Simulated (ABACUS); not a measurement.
# CrN in ABACUS: the effect of functional

Crystal: CrN.

```
Cr N
1.0
     2.50869    0.00000    0.00000
     0.00000    2.50869    0.00000
     0.00000    0.00000    2.50869
Cr N
1 1
Direct
  0.50000 0.50000 0.50000
  0.00000 0.00000 0.00000
```

The cell was built by a generator and needn't be a form met in nature.

Alike in all runs:

```yaml
Program: ABACUS 3.10.1
Task: relaxation of cell and atoms
Potentials_or_basis: SG15 ONCV 1.2 PBE
Cutoff: 1293 eV
Density_cutoff: 5170 eV
Basis: plane waves
k_mesh: 8 × 8 × 8
Occupations: fermi-dirac, width 0.05 eV
Spin: collinear spin, ferromagnetic start
Starting_moments: "[3.0, 0.0] μB"
```

Each run relaxes the cell or the atoms first.

| functional | moment (μB) |
| --- | --- |
| LDA | ? |
| PBEsol | 1.12 |
| SOGGA | 1.12 |
| BLYP | 1.20 |
| TPSS | 1.21 |
| SCAN | 1.41 |

Q: What does the run with functional LDA give?

A: Moment 0.97 μB.

Caveats: one lattice vector was held during the relaxation; a cell with one magnetic atom can't hold antiferromagnetic order, which such compounds often take.

Runs at the PBE level aren't shown here.

Timing: 6 timed runs behind this (inputs of 2 atoms) took 33 s to 4.9 min of wall time each (median 46 s), on 4 MPI ranks of AMD EPYC 7R43 (Zen 3). For example: BLYP cell relaxation, 33 s; TPSS cell relaxation, 4.9 min. The times give a sense of scale, and aren't a controlled comparison. The hosts were shared with other jobs, which can slow a run.
